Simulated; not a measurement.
# ZrSi (CrB-type structure)

Level of theory: DFT, PBE, scalar-relativistic, no spin polarisation; plane waves to 420 eV with PAW datasets, Γ-centred 10×10×10 mesh, 0.05 eV Gaussian smearing. The datasets are the program's generated set soft_2.

```
CELL_PARAMETERS angstrom
1.88842 -4.98054 0.00000
1.88842 4.98054 0.00000
0.00000 0.00000 3.76599
ATOMIC_POSITIONS crystal
Zr 0.85485 0.14515 0.25000
Zr 0.14515 0.85485 0.75000
Si 0.57892 0.42108 0.25000
Si 0.42108 0.57892 0.75000
```

The start was a prototype's sites filled with these elements; the Crystallography Open Database holds the compound in this structure.

Cell and atoms are those of this level's equilibrium.

The cell has space group Cmcm (read at 0.01 Å). In it the stress is 0.00, 0.00, 0.00, 0.00, 0.00, 0.00 GPa and the largest force component 0.000 eV/Å. Each change below starts from this cell, without further relaxation. Stress is in GPa, positive in compression, in the order xx, yy, zz, yz, xz, xy; energies are counted from the cell above and are free energies with the smearing's entropy, which match forces and stress in a metal.

What happens when atom 3 (Si) is moved by 0.08 Å along x?

The energy changes by 28.5 meV per cell, and the force on it along the shift is -0.714 eV/Å (−F/u = 8.92 eV/Å²). Stress: 0.13, 0.09, 0.24, 0.00, 0.00, -0.23.
```tsv
atom	Fx (eV/Å)	Fy	Fz
Zr1	0.156	0.027	0.000
Zr2	0.602	-0.024	0.000
Si3	-0.714	0.003	0.000
Si4	-0.044	-0.006	0.000
```
In a harmonic crystal the energy would rise by −½F·u = ½ × 8.92 × 0.08² eV = 28.5 meV, which matches.

What happens when atom 3 (Si) is moved by 0.20 Å along x?

The energy changes by 178.3 meV per cell, and the force on it along the shift is -1.780 eV/Å (−F/u = 8.90 eV/Å²). Stress: 0.70, 0.63, 1.51, 0.00, 0.00, -0.60.
| atom | Fx (eV/Å) | Fy | Fz |
| --- | --- | --- | --- |
| Zr1 | 0.386 | 0.170 | 0.000 |
| Zr2 | 1.495 | -0.150 | 0.000 |
| Si3 | -1.780 | 0.024 | 0.000 |
| Si4 | -0.102 | -0.044 | 0.000 |
In a harmonic crystal the energy would rise by −½F·u = ½ × 8.90 × 0.20² eV = 178.0 meV, which matches.

A single strain component, atoms carried along, gave the stress 0.16, 0.16, 0.06, 0.00, 0.00, -2.90. Which component, and about how large?

An engineering strain of 3 % in xy; the energy changes by 19.2 meV per cell.

What stress follows from an engineering strain of 1 % in yz, atoms carried along?

0.01, 0.01, 0.03, -0.83, 0.00, 0.00 GPa; the energy changes by 1.8 meV per cell.
```tsv
atom	Fx (eV/Å)	Fy	Fz
Zr1	0.000	0.000	-0.030
Zr2	0.000	0.000	0.030
Si3	0.000	-0.002	0.010
Si4	0.000	0.002	-0.010
```
The change of the stress over the strain gives a clamped-atom stiffness of about 83 GPa for this component.
In a harmonic crystal the energy would rise by V(½Cε² − σ₀ε), with σ₀ the stress of the unstrained cell, = 1.8 meV, which matches.

All atoms and the cell are disturbed at random:
```xyz
4
Lattice="1.8489 -4.9640 0.0054 1.8471 4.9633 -0.0437 -0.0381 -0.0186 3.7841" Properties=species:S:1:pos:R:3 pbc="T T T"
Zr    1.7178   -3.3264    0.8767
Zr    1.9204    3.5894    2.6840
Si    1.9124   -0.8855    1.0463
Si    1.7651    0.5839    2.8847
```
Give the energy change, the stress and the forces.

1150.6 meV per cell; stress 9.85, 12.87, 4.37, 0.94, 2.83, 3.21 GPa.
```tsv
atom	Fx (eV/Å)	Fy	Fz
Zr1	0.936	-3.337	0.565
Zr2	-1.299	-1.537	2.086
Si3	0.167	2.485	-2.188
Si4	0.196	2.388	-0.464
```

All atoms and the cell are disturbed at random:
```
CELL_PARAMETERS angstrom
1.84082 -4.99636 -0.03439
1.90376 5.02022 0.05490
0.02045 0.03376 3.80923
ATOMIC_POSITIONS crystal
Zr 0.84420 0.11295 0.24413
Zr 0.07013 0.80267 0.70282
Si 0.66167 0.49969 0.25090
Si 0.42400 0.58469 0.80215
```
Give the energy change, the stress and the forces.

2176.2 meV per cell; stress 12.30, 2.92, 18.84, -2.60, 7.54, -4.68 GPa.
| atom | Fx (eV/Å) | Fy | Fz |
| --- | --- | --- | --- |
| Zr1 | 1.421 | 1.908 | 1.355 |
| Zr2 | 5.677 | -2.579 | 3.277 |
| Si3 | -5.500 | 0.330 | -2.478 |
| Si4 | -1.598 | 0.342 | -2.155 |

Timing: 7 timed runs behind this (PBE single point; inputs of 4 atoms) took 18 to 85 s of wall time each (median 46 s), on 2 threads of Arm Neoverse N1. Launch command: `dft run input.yaml --threads 2 --pin off --max-ram 2662MiB --backend cpu --events-out ev --progress --plain --runs-dir out`. The hosts were shared, and the program was a development build.
